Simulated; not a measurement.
# What DFT gives for YbP

```xyz
4
Lattice="-2.8783 -0.0168 2.8584 2.8418 -0.0202 2.8219 -0.0034 5.6851 -0.0370" Properties=species:S:1:pos:R:3 pbc="T T T"
Yb    2.7948    2.7325    2.8311
Yb   -0.1577    0.0232    2.7752
P    -0.0921    5.6021    5.5367
P    -0.0111    3.1137    2.8132
```

Single point with PBE, collinear spin. Cutoff 420 eV, PAW datasets, 5×5×3 (shifted by 0.5, 0, 0.5 steps) k mesh, fermi-dirac filling (width 0.1 eV).

The state carries no moments; the state need not be the lowest.

Problem. Which atom feels the largest force, and which way?

Solution. The largest is on P4: 1.76 eV/Å, components (-0.22, -1.74, 0.11). It makes 169° with the line to a nearest neighbour, Yb2 at 2.60 Å, pointing away from it.

Problem. Is the cell too large or too small?

Solution. The pressure is -1.5 GPa (compression positive), so with the atoms held at these fractions the cell would first shrink; the forces are large, so a full relaxation may end otherwise. The principal stresses -2.8, -2.1, 0.5 GPa differ, so its shape would change too.

Problem. What happens at the Fermi level?

Solution. It is a metal, with about 7.2 states/eV a cell as the mean within 0.25 eV of the Fermi level, mostly Yb f (57 %) and P p (30 %).

Problem. What is the formation energy?

Solution. -1.10 eV an atom against the elements' usual phases (free molecules for gases, crystals otherwise, with no correction for O₂ or N₂), so it is bound against them; other compounds may still compete. Relaxing would lower it.

Problem. How is the charge shared?

Solution. Bader charges in e: Yb +1.52, P -1.52. In the mean Yb gives up most and P takes most.

Origin: a strained cell with displaced atoms, so it need not be a known compound. Caveats: the input typed no starting moments; the k mesh is coarse if the cell is a metal; atoms or cell far from equilibrium; f levels without a U or exact exchange are poorly placed.

Cost: the run behind this (4 atoms in its input) took 72 s of wall time on one thread (processor not recorded). The program was a development build.
